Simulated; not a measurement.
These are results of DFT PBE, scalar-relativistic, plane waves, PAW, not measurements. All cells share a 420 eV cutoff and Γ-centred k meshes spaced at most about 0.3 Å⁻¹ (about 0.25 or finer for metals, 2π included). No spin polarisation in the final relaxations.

All energies are static (0 K, no zero-point motion).

Two forms of CaHf3O2 were relaxed alike.

A.

```
Ca Hf O
1.0
     6.38582    0.00000    0.00000
    -3.19291    5.53028    0.00000
     0.00000    0.00000    2.87660
Ca Hf O
1 3 2
Direct
  0.00000 0.00000 0.00000
  0.50000 0.00000 0.50000
  0.50000 0.50000 0.50000
  0.00000 0.50000 0.50000
  0.33333 0.66667 0.00000
  0.66667 0.33333 0.00000
```

B.

```
Ca Hf O
1.0
     7.00320    0.00000    0.00000
    -3.50160    6.06495    0.00000
     0.00000    0.00000    3.19332
Ca Hf O
1 3 2
Direct
  0.00000 0.00000 0.50000
  0.50000 0.50000 0.00000
  0.00000 0.50000 0.00000
  0.50000 0.00000 0.00000
  0.66667 0.33333 0.00000
  0.33333 0.66667 0.00000
```

Task: Which is lower in energy, and by how much?

Result: B is lower, by 144 meV/atom. A has space group P6/mmm (No. 191), 16.9 Å³/atom and no gap on its mesh; B has space group P6/mmm (No. 191), 22.6 Å³/atom and no gap. Counting O atoms around Ca and Hf (those within 1.25 times the shortest such distance or 1.15 times the sum of covalent radii, 1.27 where that leaves under three; the shortest distance is added where it exceeds 1.18 times the sum of covalent radii), A has Ca 6 from 3.7 Å, Hf 4 and B has Ca 12 from 4.3 Å, Hf 2. The lower one is the more open, so pressure narrows the difference. Both come from invented guesses. A third cell relaxed alike, in P-3m1, lies 23 meV/atom below the lower of the two.

These runs have no spin–orbit coupling, which can matter for Hf. Cells relaxed within their symmetry can be saddle points.

Cost: 3 of the runs behind this (PBE cell relaxation; inputs of 6 atoms) took 3.6 to 4.9 min of wall time each, on one thread of Intel Xeon at 2.5 GHz (Skylake/Cascade Lake). Launch command: `dft run input.yaml --threads 1 --pin off --max-ram 2560MiB --backend cpu --events-out ev --progress --plain --runs-dir out`. The hosts were shared with other jobs. The program was a development build.
